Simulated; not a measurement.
Geometry optimisation: input, command and trajectory.

```yaml
crystal:
  lattice:
    - [-3.1592934, -3.1592934, 3.1592934]
    - [-3.1592934, 3.1592934, -3.1592934]
    - [1.5796467, -4.7389401, -4.7389401]
  atoms:
    - { symbol: Ti, position: [0.1667969456, 0.6697077703, 0.6694594662] }
    - { symbol: Ti, position: [0.6737849526, 0.1690566939, 0.6697944673] }
    - { symbol: Ti, position: [0.1640731494, 0.1614614085, 0.6658142534] }
    - { symbol: Ti, position: [0.3322837377, 0.8260278317, 0.3246459714] }
    - { symbol: Cr, position: [0.8292605423, 0.833787235, 0.3342033819], spin: 3.0 }
    - { symbol: Cr, position: [0.8310524156, 0.3327006922, 0.3319889324], spin: -3.0 }
    - { symbol: Cr, position: [0.3341644211, 0.3317797636, 0.3310224621], spin: -3.0 }
    - { symbol: Cr, position: [0.4986907729, 0.9976294306, 0.9957750561], spin: 3.0 }
    - { symbol: Nb, position: [0.6584402161, 0.666703181, 0.6718917495] }
    - { symbol: Nb, position: [0.4965360792, 0.5025003254, 0.006947801] }
    - { symbol: Nb, position: [0.9976816038, 0.5030106409, 0.0019912337] }
    - { symbol: Nb, position: [0.9933246599, 0.997931647, 0.9993160184] }
  symmetry: { detect: false }
basis:
  ecutwfc: 420
kpoints:
  mp_grid: { grid: [3, 3, 2], shift: [0.0, 0.0, 0.5] }
hamiltonian:
  xc: pbe
scf:
  occupations: { method: gaussian, width: 0.1 }
  lower_state_search: "off"
output:
  forces: true
  stress: true
  eigenvalues: true
  populations: true
magnetization:
  spin_polarized: true
relax:
  adjacent_minimum: "off"
  f_tol: 0.04
  max_steps: 50
  cell: { stress_tol: 0.3 }
```

```bash
dft run input.yaml --threads 4 --pin off --max-ram 9216MiB --backend cpu --events-out ev --progress --plain --runs-dir out
```

These are results of an electronic-structure code, DFT PBE, scalar-relativistic, plane waves, PAW, not measurements.

Of 9 frames 8 are shown, positions in Å and forces in eV/Å; the SCF threshold varies from step to step. Steps run on the plane waves of an earlier cell, with a Pulay correction in the pressure. The basis is chosen afresh for the last frame, the zero of the energies, and at times for earlier ones too; energy and pressure can step there, also at an unchanged geometry. Where two frames share a geometry here, they differ by under 2 meV/atom and 0.3 GPa.

```xyz
12
Lattice="-3.1593 -3.1593 3.1593 -3.1593 3.1593 -3.1593 1.5796 -4.7389 -4.7389" Properties=species:S:1:pos:R:3:forces:R:3 pbc="T T T" step=1 free_energy_over_end_meV_per_atom=54.77 pressure_GPa=0.39
Ti   -1.5853   -1.5837   -4.7614    0.1191    0.0897    0.0820
Ti   -1.6047   -4.7687   -1.5795    0.3019    0.3269   -0.0582
Ti    0.0233   -3.1635   -3.1470   -0.2417    0.6800    0.9001
Ti   -3.1466    0.0214   -3.0984   -0.3620    0.1013   -0.3067
Cr   -4.7261   -1.5695   -1.5981    0.0042   -0.0640   -0.0928
Cr   -3.1522   -3.1477    0.0012    0.1803    0.0661    0.2779
Cr   -1.5810   -1.5762   -1.5612    0.0843   -0.2990   -0.1376
Cr   -3.1543   -3.1426   -6.2952   -0.1522   -0.1418   -0.6002
Nb   -3.1252   -3.1580   -3.2102   -0.1836    1.0959    1.1100
Nb   -3.1453   -0.0141   -0.0518    0.0803   -0.5331   -0.4206
Nb   -4.7380   -1.5722    1.5534    0.3761   -0.3999   -0.0087
Nb   -4.7124   -4.7211   -4.7503   -0.2067   -0.9223   -0.7450
12
Lattice="-3.1764 -3.1611 3.1482 -3.1819 3.1545 -3.1603 1.5756 -4.7220 -4.7153" Properties=species:S:1:pos:R:3:forces:R:3 pbc="T T T" step=2 free_energy_over_end_meV_per_atom=17.87 pressure_GPa=-1.35
Ti   -1.5947   -1.5820   -4.7436    0.1653   -0.0010    0.0320
Ti   -1.5880   -4.7117   -1.5934   -0.2281   -0.0483    0.0015
Ti    0.0134   -3.0566   -3.0320   -0.0639    0.3477    0.1827
Ti   -3.2161    0.0306   -3.1522   -0.0671    0.1134   -0.0207
Cr   -4.7448   -1.5698   -1.5888   -0.1589   -0.0368   -0.2574
Cr   -3.1407   -3.1626    0.0226    0.1363    0.1847    0.1950
Cr   -1.6111   -1.5895   -1.5825    0.1074   -0.2064    0.0185
Cr   -3.2152   -3.1582   -6.3515   -0.1151   -0.2889   -0.2480
Nb   -3.2056   -3.0118   -3.0761    0.0712   -0.0378    0.2254
Nb   -3.1783   -0.0483   -0.0888    0.1182   -0.1454    0.0910
Nb   -4.7095   -1.6544    1.5404   -0.0166    0.0156   -0.2911
Nb   -4.7590   -4.8261   -4.7944    0.0513    0.1029    0.0711
12
Lattice="-3.1415 -3.1738 3.1459 -3.1537 3.1470 -3.1848 1.5245 -4.6700 -4.6744" Properties=species:S:1:pos:R:3:forces:R:3 pbc="T T T" step=3 free_energy_over_end_meV_per_atom=9.38 pressure_GPa=0.45
Ti   -1.5818   -1.5537   -4.7199    0.1088   -0.0277   -0.0910
Ti   -1.6152   -4.7066   -1.5624   -0.1383    0.0036   -0.0482
Ti   -0.0269   -2.9690   -2.9398    0.0143    0.0201   -0.1113
Ti   -3.2276    0.0413   -3.1906    0.0642    0.1073    0.1828
Cr   -4.7277   -1.5582   -1.6227   -0.0920    0.0773   -0.0075
Cr   -3.1000   -3.1414    0.0364    0.1776    0.1147    0.2423
Cr   -1.5851   -1.6013   -1.5736   -0.0964    0.1282    0.0335
Cr   -3.2284   -3.1711   -6.3807   -0.1245   -0.1439   -0.0390
Nb   -3.1911   -2.9672   -3.0235    0.0816   -0.2740   -0.0705
Nb   -3.1189   -0.0779   -0.1063   -0.1226   -0.1074    0.0310
Nb   -4.6566   -1.6855    1.4810   -0.0050    0.0172   -0.1629
Nb   -4.7566   -4.7784   -4.7813    0.1323    0.0843    0.0406
12
Lattice="-3.1293 -3.2138 3.1546 -3.1487 3.1651 -3.2226 1.4820 -4.6421 -4.6360" Properties=species:S:1:pos:R:3:forces:R:3 pbc="T T T" step=4 free_energy_over_end_meV_per_atom=5.02 pressure_GPa=0.28
Ti   -1.5853   -1.5226   -4.7248    0.0220   -0.0223   -0.0681
Ti   -1.6496   -4.7174   -1.5354    0.0561    0.0031   -0.0660
Ti   -0.0616   -2.9329   -2.9102    0.0379   -0.1252   -0.1388
Ti   -3.2438    0.0623   -3.2003    0.0107    0.0735    0.1421
Cr   -4.7418   -1.5608   -1.6483    0.0152    0.1436    0.1066
Cr   -3.0596   -3.1401    0.0872    0.0658    0.0397    0.0195
Cr   -1.5975   -1.5912   -1.5673   -0.0583    0.1326    0.0659
Cr   -3.2824   -3.1778   -6.3886    0.0224   -0.0943   -0.0193
Nb   -3.1922   -2.9729   -3.0272   -0.0377   -0.1558   -0.0084
Nb   -3.1188   -0.1110   -0.1273   -0.0579   -0.0367   -0.0521
Nb   -4.6407   -1.7277    1.4539   -0.0505    0.0261   -0.0065
Nb   -4.7776   -4.7623   -4.7674   -0.0257    0.0157    0.0252
12
Lattice="-3.1272 -3.2623 3.1783 -3.1485 3.1993 -3.2627 1.4584 -4.5827 -4.5619" Properties=species:S:1:pos:R:3:forces:R:3 pbc="T T T" step=5 free_energy_over_end_meV_per_atom=1.55 pressure_GPa=0.71
Ti   -1.6064   -1.4728   -4.7018   -0.0119    0.0337   -0.0172
Ti   -1.6481   -4.7148   -1.4888    0.0620    0.0105   -0.0408
Ti   -0.0751   -2.8992   -2.8806    0.0542   -0.0288   -0.0884
Ti   -3.2754    0.1152   -3.1797    0.0932   -0.0606   -0.0158
Cr   -4.7471   -1.5408   -1.6230   -0.0167    0.0689    0.0777
Cr   -3.0501   -3.1384    0.1217    0.0095    0.0220    0.0409
Cr   -1.6058   -1.5657   -1.5481   -0.0558    0.1054    0.1044
Cr   -3.2948   -3.1263   -6.3528   -0.0863    0.0390    0.0631
Nb   -3.2049   -2.9538   -2.9819   -0.0159   -0.1000   -0.0069
Nb   -3.1228   -0.1334   -0.1405   -0.0281   -0.0105   -0.0467
Nb   -4.6433   -1.7588    1.4558    0.0006   -0.0440   -0.0269
Nb   -4.8025   -4.7078   -4.7060   -0.0048   -0.0357   -0.0435
12
Lattice="-3.1458 -3.3241 3.2195 -3.1663 3.2435 -3.3206 1.4417 -4.5071 -4.4814" Properties=species:S:1:pos:R:3:forces:R:3 pbc="T T T" step=6 free_energy_over_end_meV_per_atom=0.85 pressure_GPa=0.15
Ti   -1.6364   -1.4053   -4.6837   -0.0265    0.0167    0.0077
Ti   -1.6434   -4.7114   -1.4414    0.0044    0.0136    0.0274
Ti   -0.0775   -2.8472   -2.8564   -0.0194    0.0026    0.0095
Ti   -3.3133    0.1619   -3.1758    0.0720   -0.1036   -0.0807
Cr   -4.7844   -1.5181   -1.5929   -0.0470   -0.0434   -0.0281
Cr   -3.0662   -3.1375    0.1746    0.0254   -0.1078   -0.1246
Cr   -1.6288   -1.5312   -1.5069    0.0249   -0.0373   -0.0215
Cr   -3.3547   -3.0388   -6.3056   -0.0044    0.1016    0.0921
Nb   -3.2370   -2.9348   -2.9321    0.0143    0.0215   -0.0648
Nb   -3.1504   -0.1520   -0.1553   -0.0407    0.1507    0.0686
Nb   -4.6753   -1.8041    1.4605    0.0144    0.0567    0.0892
Nb   -4.8627   -4.6469   -4.6453   -0.0175   -0.0712    0.0251
12
Lattice="-3.1696 -3.3004 3.2364 -3.1415 3.2202 -3.2885 1.4786 -4.5185 -4.5288" Properties=species:S:1:pos:R:3:forces:R:3 pbc="T T T" step=7 free_energy_over_end_meV_per_atom=0.34 pressure_GPa=-0.19
Ti   -1.6064   -1.4198   -4.6933    0.0212   -0.0242   -0.0198
Ti   -1.6381   -4.7040   -1.4534    0.0120    0.0243    0.0167
Ti   -0.0607   -2.8551   -2.8773   -0.0138    0.0193    0.0072
Ti   -3.2688    0.1384   -3.1494   -0.0551   -0.0464   -0.1299
Cr   -4.7764   -1.5253   -1.5722    0.0378   -0.0126    0.0042
Cr   -3.0680   -3.1439    0.1756    0.0353    0.0485    0.0194
Cr   -1.6163   -1.5418   -1.5066    0.0009   -0.0001    0.0540
Cr   -3.3010   -3.0512   -6.3089   -0.0438   -0.0074   -0.0026
Nb   -3.2111   -2.9335   -2.9398   -0.0294   -0.0095    0.0337
Nb   -3.1469   -0.1338   -0.1320   -0.0560   -0.0585    0.0618
Nb   -4.6836   -1.7936    1.4962    0.0905    0.0684    0.0224
Nb   -4.8247   -4.6678   -4.6412    0.0003   -0.0019   -0.0670
12
Lattice="-3.1398 -3.2995 3.2090 -3.1623 3.2328 -3.2982 1.4586 -4.5380 -4.5136" Properties=species:S:1:pos:R:3:forces:R:3 pbc="T T T" step=9 free_energy_over_end_meV_per_atom=0.00 pressure_GPa=0.04
Ti   -1.6288   -1.4302   -4.6990    0.0006   -0.0070   -0.0061
Ti   -1.6298   -4.7118   -1.4629   -0.0080   -0.0045    0.0167
Ti   -0.0736   -2.8587   -2.8720    0.0133   -0.0165    0.0037
Ti   -3.2846    0.1416   -3.1787    0.0077   -0.0159    0.0278
Cr   -4.7691   -1.5218   -1.5980   -0.0217    0.0173    0.0012
Cr   -3.0504   -3.1394    0.1536   -0.0085    0.0396    0.0067
Cr   -1.6238   -1.5422   -1.5059    0.0070   -0.0093   -0.0291
Cr   -3.3294   -3.0621   -6.3163    0.0058   -0.0092    0.0013
Nb   -3.2255   -2.9414   -2.9489    0.0173    0.0306   -0.0097
Nb   -3.1484   -0.1281   -0.1429    0.0152   -0.0241   -0.0138
Nb   -4.6594   -1.7838    1.4661   -0.0185   -0.0075    0.0010
Nb   -4.8370   -4.6763   -4.6658   -0.0101    0.0063    0.0002
```

The run took 5.1 min on 4 threads of AMD EPYC 7R43 64-Core Processor (Zen 3) (shared host), peak memory 0.94 GiB.

The k mesh is coarse.